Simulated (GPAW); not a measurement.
The system is NiO.

```
CELL_PARAMETERS angstrom
2.50462 0.00000 0.00000
0.00000 2.50462 0.00000
0.00000 0.00000 2.50462
ATOMIC_POSITIONS crystal
Ni 0.00000 0.00000 0.00000
O 0.50000 0.50000 0.50000
```

Measurements of this composition are mostly on another form, of space group No. 225.

Base run:

```yaml
Program: GPAW 26.7.0
Functional: r2SCAN
Potentials_or_basis: GPAW PAW data sets (gpaw-data 1.2.1)
Cutoff: 800 eV
Basis: pw
k_mesh: 11 × 11 × 11
Occupations: fermi-dirac, width 0.05 eV
Spin: collinear spin, ferromagnetic start
Starting_moments: "[1.0, 0.0] μB"
Hubbard_terms: Ni d U = 5 eV
```

Its results: band gap on the k mesh none (metal or under the smearing width); pressure 31.2 GPa; net moment 2.00 μB per cell; site moments Ni +1.60; O +0.32 μB.

The run is repeated on the same cell with these changes: hubbard terms from Ni d U = 5 eV to none. What comes out?

Band gap on the k mesh none (metal or under the smearing width); pressure 34.0 GPa; net moment 2.00 μB per cell; site moments Ni +1.52; O +0.37 μB.

Caveats: the stock nickel data set gives pressures a few GPa off other programs; the pressure on the cell as given is tens of GPa; the PAW data sets were made with another functional, which shifts forces and pressure a little; a cell with one magnetic atom can't hold antiferromagnetic order, which such compounds often take; semilocal functionals often make such compounds metallic where correlation or magnetic order opens a gap, which also shifts bond lengths (some runs).

Not every run made on this cell is shown here.

Wall-clock times with 2 atoms in the input: r2SCAN+U single point, 3.3 min; r2SCAN single point, 4 min. They ran on one thread of Arm Neoverse V1. Each time covers all that its run computed. The hosts were shared with other jobs.
